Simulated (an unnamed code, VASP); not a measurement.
## SrTe in VASP and in the unnamed code

Contents of INCAR:

```
SYSTEM = SrTe
ALGO = Normal ; EDIFF = 1E-7
ENCUT = 520 ; GGA = PE
ISIF = 2 ; ISMEAR = 0
LASPH = .TRUE. ; LCHARG = .FALSE.
LREAL = .FALSE. ; LWAVE = .FALSE.
NBANDS = 24 ; NELM = 100
PREC = Accurate ; SIGMA = 0.01
```

KPOINTS

```
k-points
0
G
  4 4 4
  0 0 0
```

POSCAR

```
SrTe
1.0
    5.6771238615      0.0000000000      0.0000000000
   -2.8385619308      4.9165334845      0.0000000000
    0.0000000000      0.0000000000      6.6418215129
Sr Te
2 2
Direct
    0.3333333333      0.6666666667     -0.0625034512
    0.6666666667      0.3333333333      0.4374965488
    0.3333333333      0.6666666667      0.4375034512
    0.6666666667      0.3333333333      0.9375034512
```

Input for the unnamed code:

```yaml
crystal:
  lattice:
    - [5.6771238615, 0.0, 0.0]
    - [-2.8385619308, 4.9165334845, 0.0]
    - [0.0, 0.0, 6.6418215129]
  atoms:
    - { symbol: Sr, position: [0.3333333333, 0.6666666667, -0.0625034512] }
    - { symbol: Sr, position: [0.6666666667, 0.3333333333, 0.4374965488] }
    - { symbol: Te, position: [0.3333333333, 0.6666666667, 0.4375034512] }
    - { symbol: Te, position: [0.6666666667, 0.3333333333, 0.9375034512] }
kpoints:
  mp_grid: { grid: [4, 4, 4] }
hamiltonian:
  xc: pbe
scf:
  occupations: { method: fixed }
  n_extra_bands: 5
output:
  forces: true
  stress: true
  eigenvalues: true
```

Alike in both runs: task single point; functional PBE; k mesh 4 × 4 × 4; no spin polarisation.

|  | VASP | unnamed code |
| --- | --- | --- |
| version | VASP 6.6.1 | unnamed code |
| potentials or method | VASP PAW PBE potentials, release 64 (Sr_sv, Te) | plane waves |
| plane-wave cutoff (eV) | 520 | 420 |
| occupations | gaussian, width 0.01 eV | fixed |
| valence electrons in the cell | 32 | 52 |

The unnamed code gave:

```
gap on the k mesh at the Fermi level (eV) : 2.28
pressure (GPa)                            : 0.2
```

Problem. Which values does VASP return?

Solution. gap on the k mesh at the Fermi level (eV): 2.27; pressure (GPa): 0.3.

The two sets of potentials don't hold the same shells in valence. The unnamed code warned: «structure_snapped_to_symmetry».

Caveats: spin-orbit coupling is left out, which moves the levels of the heavy elements. A k mesh can miss the band edges.

Time and hardware:

- unnamed code: 2.3 s of wall time on 4 threads of an Arm Neoverse N1, started by `dft run input.yaml --threads 4 --pin off --max-ram 3686MiB --backend cpu --events-out ev --progress --plain --runs-dir out`.

Each time is that of a single run on a host shared with other jobs, which can slow it. A run may also have computed things that aren't shown. The unnamed code was a development build.
